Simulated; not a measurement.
## LaS, a known structure type with other elements, at an estimated volume

```
La S
1.0
     3.85017    0.08406   -0.04163
     0.08406    3.83873   -0.06566
    -0.04285   -0.06758    3.98219
La S
1 1
Direct
  0.47720 0.53648 0.46275
  0.98032 0.95830 0.04441
```

Single point with PBE, spin-orbit coupling. Cutoff 420 eV, PAW datasets, 5×5×5 (shifted by 0, 0, 0.5 steps) k mesh, fermi-dirac filling (width 0.0662 eV).

The state carries no moments; the state need not be the lowest.

Q: Is there a gap?

A: It is a metal, with about 2.1 states/eV a cell as the mean within 0.25 eV of the Fermi level, mostly La d (78 %) and La f (13 %).

Q: Give the Bader charges.

A: Bader charges in e: La +1.35, S -1.35. In the mean La gives up most and S takes most.

Q: What does the stress say?

A: The pressure is -9.1 GPa (compression positive), so with the atoms held at these fractions the cell would first shrink. The principal stresses -11.5, -8.9, -7.0 GPa differ, so its shape would change too.

Q: Which atom feels the largest force, and which way?

A: The largest is on S2 (and as large on other atoms): 0.22 eV/Å, components (-0.16, 0.10, -0.10). It makes 171° with the line to a nearest neighbour, La1 at 2.97 Å, pointing away from it.

Origin: a known structure type with other elements, at an estimated volume, so it need not be a known compound. Caveats: the k mesh is coarse if the cell is a metal; f levels without a U or exact exchange are poorly placed.

Run time: the run behind this (2 atoms in its input) took 24 s of wall time on 2 threads (processor not recorded). The program was a development build.
